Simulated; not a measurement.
# ThSi3 (AuCu3-type structure)

Level of theory: DFT, PBE, scalar-relativistic, no spin polarisation; plane waves to 420 eV with PAW datasets, 8×8×8 k-mesh, Gaussian smearing of 0.05 eV. The datasets are the program's generated set soft_2.

```
CELL_PARAMETERS angstrom
4.25072 0.00000 0.00000
0.00000 4.25072 0.00000
0.00000 0.00000 4.25072
ATOMIC_POSITIONS crystal
Th 0.00000 0.00000 0.00000
Si 0.00000 0.50000 0.50000
Si 0.50000 0.50000 0.00000
Si 0.50000 0.00000 0.50000
```

The cell came from substitution into a structure type; whether the compound takes it is for experiment to say.

Cell and atoms are those of this level's equilibrium.

The cell has space group Pm-3m (read at 0.01 Å). In it the stress is 0.00, 0.00, 0.00, 0.00, 0.00, 0.00 GPa and the largest force component 0.000 eV/Å. Each change below starts from this cell, without further relaxation. Stress is in GPa, positive in compression, in the order xx, yy, zz, yz, xz, xy; energies are counted from the cell above and are free energies with the smearing's entropy, which match forces and stress in a metal.

Task: One atom was moved along a Cartesian axis, and these forces appeared. Which atom, and about how far?
```tsv
atom	Fx (eV/Å)	Fy	Fz
Th1	1.167	0.000	0.000
Si2	-0.027	0.000	0.000
Si3	-1.264	0.000	0.000
Si4	0.124	0.000	0.000
```

Result: Atom 3 (Si) is moved by 0.20 Å along x; the energy changes by 125.8 meV per cell.

Task: One atom was moved along a Cartesian axis, and these forces appeared. Which atom, and about how far?
```tsv
atom	Fx (eV/Å)	Fy	Fz
Th1	0.000	-2.296	0.000
Si2	0.000	1.178	0.000
Si3	0.000	1.178	0.000
Si4	0.000	-0.059	0.000
```

Result: Atom 1 (Th) is moved by 0.20 Å along y; the energy changes by 227.6 meV per cell.

Task: A single strain component, atoms carried along, gave the stress -0.63, -1.56, -0.63, 0.00, 0.00, 0.00. Which component, and about how large?

Result: An engineering strain of 1 % in yy; the energy changes by 3.7 meV per cell.

Task: What stress follows from an engineering strain of -2 % in xx, atoms carried along?

Result: 3.80, 1.36, 1.36, 0.00, 0.00, 0.00 GPa; the energy changes by 17.3 meV per cell.
The change of the stress over the strain gives a clamped-atom stiffness of about 190 GPa for this component, a secant value that lies under the elastic constant in tension and over it in compression, by several per cent for each per cent of strain.
In a harmonic crystal the energy would rise by V(½Cε² − σ₀ε), with σ₀ the stress of the unstrained cell, = 18.2 meV, close to the run's value; the rest has the sign of the anharmonic part, which a secant stiffness overstates.

Task: All atoms and the cell are disturbed at random:
```
CELL_PARAMETERS angstrom
4.29012 -0.01205 0.00513
-0.01205 4.24449 0.02874
0.00513 0.02874 4.13254
ATOMIC_POSITIONS crystal
Th 0.99219 0.99405 0.00186
Si 0.00646 0.50981 0.49959
Si 0.49640 0.50187 0.00555
Si 0.50495 0.99427 0.49300
```
Give the energy change, the stress and the forces.

Result: 68.1 meV per cell; stress 0.81, 2.01, 4.97, -1.36, -0.37, 0.33 GPa.
```
atom  Fx (eV/Å)      Fy      Fz
 Th1      0.424   0.643  -0.331
 Si2      0.050  -0.466   0.077
 Si3     -0.089  -0.158   0.014
 Si4     -0.386  -0.019   0.241
```

Task: All atoms and the cell are disturbed at random:
```
CELL_PARAMETERS angstrom
4.20798 -0.01274 -0.01090
-0.01274 4.22581 -0.01541
-0.01090 -0.01541 4.24376
ATOMIC_POSITIONS crystal
Th 0.00427 0.00235 0.00345
Si 0.98966 0.50535 0.48700
Si 0.47803 0.50211 0.00130
Si 0.52805 0.99019 0.50825
```
Give the energy change, the stress and the forces.

Result: 110.1 meV per cell; stress 2.70, 2.70, 1.91, 0.62, 0.56, 0.62 GPa.
```tsv
atom	Fx (eV/Å)	Fy	Fz
Th1	-0.050	0.057	-0.265
Si2	-0.028	-0.072	0.476
Si3	0.816	0.044	-0.006
Si4	-0.738	-0.030	-0.205
```

Scalar-relativistic only: spin–orbit splittings of the heavy atoms' levels are missing.

Run times: 7 timed runs behind this (PBE single point; inputs of 4 atoms) took 5.6 to 28 s of wall time each (median 19 s), on 2 threads of Arm Neoverse N1. Launch command: `dft run input.yaml --threads 2 --pin off --max-ram 3072MiB --backend cpu --events-out ev --progress --plain --runs-dir out`. The hosts were shared, so the times are rough. The program was a development build.
